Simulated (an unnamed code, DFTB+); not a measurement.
## Computed against measured: dipole moment

6 molecules with oxygen; the dipole moment in D, computed less measured. Shapes, held fixed at every level: PBE0-D4/def2-TZVP. No vibrational averaging. Dipoles are compared by magnitude; molecules under 1 D, whose direction can flip, are left out. Programs: unnamed code, DFTB+ 25.1. Measured values: NIST CCCBDB.

Levels: A = DFTB1; B = PBE-D4/def2-TZVPP; C = B3LYP-D4/def2-TZVPP; D = wB97M-V/def2-TZVPP.

```json
{"molecule": "H2O (water)", "measured": "1.85", "A": "+0.28", "B": "+0.04", "C": "+0.09", "D": "+0.09"}
{"molecule": "H2CO (formaldehyde)", "measured": "2.33", "A": "+1.38", "B": "-0.21", "C": "-0.02", "D": "0.00"}
{"molecule": "C2H2O (ethenone)", "measured": "1.42", "A": "-0.49", "B": "-0.09", "C": "+0.03", "D": "-0.02"}
{"molecule": "C2H4O (acetaldehyde)", "measured": "2.69", "A": "+1.87", "B": "-0.04", "C": "+0.11", "D": "+0.11"}
{"molecule": "C3H6O (acetone)", "measured": "2.88", "A": "+2.21", "B": "-0.02", "C": "+0.11", "D": "+0.11"}
{"molecule": "C3H6O (propylene oxide)", "measured": "2.01", "A": "+1.87", "B": "-0.25", "C": "-0.09", "D": "-0.08"}
```

Problem. Sum up the errors.

Solution. 
```tsv
level	kind	mean error	mean absolute error	worst case
DFTB1	semi-empirical	+1.187	1.350	C3H6O (acetone)
PBE-D4/def2-TZVPP	GGA	-0.095	0.108	C3H6O (propylene oxide)
B3LYP-D4/def2-TZVPP	global hybrid	+0.038	0.075	C2H4O
wB97M-V/def2-TZVPP	range-separated hybrid	+0.035	0.068	C2H4O
```

On this set wB97M-V/def2-TZVPP has the smallest mean absolute error and DFTB1 the largest. DFTB1 is too high in 5 of 6; PBE-D4/def2-TZVPP is too low in 5 of 6; B3LYP-D4/def2-TZVPP is too high in 4 of 6. The smallest two are near a tie. The set is small.

Time and hardware: 30 timed runs behind this (inputs of 3 to 10 atoms), on 1 to 4 threads of various AMD EPYC, Arm Neoverse and Intel Xeon processors (where recorded). Among them: PBE0-D4/def2-TZVP vibrational analysis in the unnamed code (6 runs), 0.8 s to 3.2 min each on 2 to 4 threads. The times give a sense of scale. Some hosts were shared, and the unnamed code was a development build.
